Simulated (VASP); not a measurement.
Wanted: the native input for a VASP 6.6.1 run.

* Task: work function
* Functional: PBE
* Potentials or basis: VASP PAW PBE potentials, release 64 (W_sv, C)
* Cutoff: 520 eV
* k mesh: 13 × 13 × 1
* Occupations: methfessel-paxton, width 0.1 eV
* Spin: no spin polarisation
* Dipole correction: yes
* Further INCAR settings: ALGO = Normal; EDIFF = 1e-06

The structure of W4C3 lies in POSCAR:

```
W4C3
1.0
    1.4613884900      2.5311991400      0.0000000000
   -2.9227769700      0.0000000000      0.0000000000
    0.0000000000      0.0000000000     30.9490871400
W C
4 3
Direct
    0.0000000000      0.0000000000      0.3617619700
    0.0000000000      0.0000000000      0.4539206600
    0.0000000000      0.0000000000      0.5460793400
    0.0000000000      0.0000000000      0.6382380300
    0.6666670000      0.3333330000      0.4078413100
    0.6666670000      0.3333330000      0.5000000000
    0.6666670000      0.3333330000      0.5921586900
```

The cell was built by a generator and needn't be a form met in nature.

One way to write it, as run:

INCAR

```
PREC = Accurate ; ENCUT = 520
EDIFF = 1E-6 ; ISMEAR = 1
SIGMA = 0.1 ; LREAL = False
LASPH = True ; NELM = 80
ALGO = Normal ; ISIF = 2
LWAVE = False ; LCHARG = True
LDIPOL = True ; IDIPOL = 3
DIPOL = 0.5 0.5 0.500 ; GGA = PE
LVHAR = True ; LVACPOTAV = True
KPAR = 2
```

KPOINTS

```
regular mesh
0
Gamma
  13 13 1
```

Potentials or basis: VASP PAW PBE potentials, release 64 (W_sv, C).

The run is started by

```sh
$ cat potpaw_PBE.64/W_sv/POTCAR potpaw_PBE.64/C/POTCAR > POTCAR
$ mpirun -np 2 vasp_std > vasp.out
```

Results of the run:

The largest force is 1.133 eV/Å and the band gap on the k mesh is none (metal or under the smearing width). The work function of the upper face is 4.84 eV and the work function of the lower face is 4.84 eV.

Run time: 5 min on 2 MPI ranks on Intel(R) Xeon(R) Platinum 8375C CPU @ 2.90GHz (Ice Lake), with other jobs on the host, peak memory 0.42 GiB a rank.
